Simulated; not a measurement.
MnI4 (Cmmm) at 2 levels of theory

One geometry, relaxed with PBE; plane waves with PAW potentials, scalar-relativistic. Collinear spin; the first row ends at 3.3 μB a primitive cell. Gaps are the least over mesh and band path; pressure is positive in compression.

```
CELL_PARAMETERS angstrom
5.91102 -4.50815 0.00000
5.91102 4.50815 0.00000
0.00000 0.00000 3.75116
ATOMIC_POSITIONS crystal
Mn 0.50000 0.50000 0.50000
I 0.80281 0.19719 0.50000
I 0.33308 0.33308 0.00000
I 0.66692 0.66692 0.00000
I 0.19719 0.80281 0.50000
```

```tsv
level	cutoff (eV)	k mesh	gap (eV)	pressure (GPa)	largest moment (μB)
PBE	420	4×4×10	0	0.0	3.51
```

What comes out on the same cell with PBEsol?

```tsv
level	cutoff (eV)	k mesh	gap (eV)	pressure (GPa)	largest moment (μB)
PBEsol	420	4×4×10	0	-1.8	3.51
```

Spin-orbit coupling matters for the bands of heavy elements and is left out. The cell holds layers, chains or molecules and no dispersion correction was added, so their binding is poorly described.

The cell was found from a structure generator's guess, not taken from experiment.

Run times: 4 of the runs behind this (inputs of 5 atoms) needed 89 s to 22 min of wall time each, on one thread of Intel Xeon Platinum 8488C (Sapphire Rapids). The hosts were shared, so the times are rough. The program was a development build.
